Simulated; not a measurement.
Crystal: WS2.

```
CELL_PARAMETERS angstrom
3.40622 0.00000 0.00000
0.00000 3.40622 0.00000
0.00000 0.00000 10.75728
ATOMIC_POSITIONS crystal
W 0.50000 0.50000 0.50000
S 0.50000 0.50000 0.91552
S 0.50000 0.50000 0.08448
```

The cell was built by a generator and needn't be a form met in nature.

| Item | Value |
| --- | --- |
| Program | unnamed code |
| Task | relaxation of cell and atoms |
| Functional | PBEsol |
| Potentials or basis | all-electron LAPW, scalar-relativistic |
| Basis error allowed | 0.002 eV/atom |
| k mesh | 6 × 6 × 2 |
| Occupations | fermi-dirac, width 0.05 eV |
| Spin | no spin polarisation |

At the start: volume 41.60 Å³/atom.

Where does the relaxation end?

Over 25 steps the energy falls by 2380.4 meV/atom and the volume is 18.75 Å³/atom (-54.9 %); space group P4/mmm (No. 123, to 0.05 Å).

Step by step:
```
step  energy change (eV)  largest force (eV/Å)  volume (Å³)
   1              0.0000                2.9023       124.81
   2             -1.2018                0.3275       112.93
   3             -2.3116                0.6164       101.61
   4             -3.3154                0.5877        90.77
   5             -4.0801                0.0146        80.40
   6             -4.3708                1.3269        70.17
   7             -4.4438                1.0708        68.80
   8             -4.6071                1.3479        63.98
   9             -4.8277                0.7564        58.17
  10             -5.0162                1.3985        55.73
  11             -5.3776                1.8617        52.07
  12             -5.8828                2.5788        49.01
  13             -6.2693                2.1804        45.74
  14             -6.6716                0.8911        47.28
  15             -6.9761                0.6315        49.99
  16             -7.1024                0.1354        51.54
  17             -7.1269                0.0894        53.75
  18             -7.1289                0.0577        54.04
  19             -7.1323                0.0527        55.30
  20             -7.1337                0.0384        55.76
  21             -7.1344                0.0079        56.55
  22             -7.1345                0.0235        56.13
  23             -7.1346                0.0027        56.20
  24             -7.1412                0.0003        56.24
  25             -7.1412                0.0003        56.24
```

Final structure:
```cif
data_structure
_symmetry_space_group_name_H-M 'P 1'
_symmetry_Int_Tables_number 1
_cell_length_a 2.5630
_cell_length_b 2.5630
_cell_length_c 8.5609
_cell_angle_alpha 90.000
_cell_angle_beta 90.000
_cell_angle_gamma 90.000
_cell_volume 56.24
loop_
_atom_site_label
_atom_site_type_symbol
_atom_site_fract_x
_atom_site_fract_y
_atom_site_fract_z
_atom_site_occupancy
W1 W 0.50000 0.50000 0.50000 1
S1 S 0.50000 0.50000 0.78086 1
S2 S 0.50000 0.50000 0.21914 1
```

Caveat: the k mesh is thin for a metal, which can move the energy by tens of meV per atom; the volume moved by over 15 %; this functional lacks dispersion, which binds the layers, so the pressure and a relaxed spacing across them are unreliable.

Timing: the PBEsol cell relaxation behind this (3 atoms in its input) took 6.7 min of wall time on 2 threads of Intel Xeon at 2.7 GHz, with a peak memory of 0.67 GiB. The command was `dft run input.yaml --threads 2 --pin off --max-ram 6144MiB --backend cpu --events-out ev --progress --plain --runs-dir out`. The host was shared, so the time is rough. The program was a development build.
